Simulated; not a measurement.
Method: DFT PBE, scalar-relativistic, plane waves, PAW. Cutoff 420 eV, Γ-centred meshes of about 0.25 Å⁻¹ or finer for metals and 0.3 Å⁻¹ for insulators (2π included), Gaussian smearing. No spin polarisation.

A search over trial structures of Mg2CdO3 gave this relaxed cell.

```
Mg Cd O
1.0
     5.13761   -2.95567    0.00000
     5.13761    2.95567    0.00000
     0.00000    0.00000    5.35012
Mg Cd O
4 2 6
Cartesian
  6.8889 -0.9711 2.6881
  3.3863 0.9711 0.0130
  6.8889 0.9711 0.0130
  3.3863 -0.9711 2.6881
  5.1376 1.9177 2.6283
  5.1376 -1.9177 5.3033
  7.0089 0.8935 2.0058
  3.2663 0.8935 2.0058
  5.1376 1.8000 4.8999
  7.0089 -0.8935 4.6809
  3.2663 -0.8935 4.6809
  5.1376 -1.8000 2.2248
```

Task: Is this structure dynamically stable?

Result: As far as tested, yes. The phonons at Γ show no imaginary mode. After random moves of the atoms it relaxes back. Other q points weren't tested. The optical modes at Γ run from 92 to 527 cm⁻¹ without the long-range field that lifts LO modes in polar insulators. Mg is surrounded by 4 O at 1.99–2.00 Å; around Cd lie 4 O at 2.22–2.27 Å; O on a site of symmetry 1 has 3 Mg at 1.99–2.00 Å and 1 Cd at 2.22 Å; around O on a site of symmetry m lie 2 Mg at 1.99 Å and 2 Cd at 2.23–2.27 Å.

Wall time of the runs, where recorded: PBE cell relaxation (12 atoms), 3.7 min on one thread; PBE phonon run, 16 min on 3 threads. They ran on Arm Neoverse V2. The times give a sense of scale, and aren't a controlled comparison. The hosts were shared, and the program was a development build.
